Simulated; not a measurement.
**CdTe: a single-point run**

The task is a single-point run on CdTe. The structure is shown as the input types it.

Computed with an electronic-structure code (density functional or hybrid calculation with the settings of its input, plane waves (as first typed), unless a step's input says otherwise).

3 further runs of the same task are left out: 3 that didn't finish.

### Step 1. The structure to begin with

It takes space group F-43m (No. 216, cubic). The conventional cell has a = 6.560 Å, b = 6.560 Å, c = 6.560 Å, α = 90.00°, β = 90.00°, γ = 90.00°. Around Cd (site symmetry -43m) lie 4 Te at 2.84 Å. Te (site symmetry -43m) is surrounded by 4 Cd at 2.84 Å.

Coordinates:

```cif
data_structure
_symmetry_space_group_name_H-M 'F-43m'
_symmetry_Int_Tables_number 216
_cell_length_a 6.5599
_cell_length_b 6.5599
_cell_length_c 6.5599
_cell_angle_alpha 90.000
_cell_angle_beta 90.000
_cell_angle_gamma 90.000
_cell_volume 282.29
loop_
_atom_site_label
_atom_site_type_symbol
_atom_site_symmetry_multiplicity
_atom_site_Wyckoff_symbol
_atom_site_fract_x
_atom_site_fract_y
_atom_site_fract_z
_atom_site_occupancy
Cd1 Cd 4 a 0.00000 0.00000 0.00000 1
Te1 Te 4 d 0.25000 0.25000 0.75000 1
```

### Step 2. The run

Input file input.yaml:

```yaml
crystal:
  lattice:
    - [0.0, 3.2799551172, 3.2799551172]
    - [3.2799551172, 0.0, 3.2799551172]
    - [3.2799551172, 3.2799551172, 0.0]
  atoms:
    - { symbol: Cd, position: [0.0, 0.0, 0.0] }
    - { symbol: Te, position: [0.25, 0.25, 0.25] }
kpoints:
  mp_grid: { grid: [4, 4, 4] }
hamiltonian:
  xc: hse06
scf:
  occupations: { method: gaussian, width: 1.5 }
  n_extra_bands: 4
output:
  forces: true
  stress: true
  eigenvalues: true
```

On the command line:

```console
dft run input.yaml --threads 4 --pin off --max-ram 3686MiB --backend cpu --events-out ev --progress --plain --runs-dir out
```

Q: Will this input give a usable result? If not, why, and what should change?

The program finished normally, with warnings (stress exchange threshold loose, stress scf threshold loose). Its log warns: «output.stress: scf.convergence.dr2_threshold = 1e-7 eV (the SCF's general default) is looser than the 2e-10 eV advised for a printed stress (1e-10 eV for each atom of the ...»

In the input, scf.occupations.method is gaussian; scf.occupations.width is 1.5. The width is far wider than usual, so occupations near the Fermi level are blurred and the entropy term grows.

Run again and compare: delete scf.occupations.width (the default then holds) and set scf.occupations.method to fixed.

Time and hardware: of two timed runs behind this (inputs of 2 atoms), the shorter needed 12 s of wall time and the longer 14 s, on 4 threads of Arm Neoverse V1. For example: HSE06 single point, 14 s. The hosts were shared, and the program was a development build.
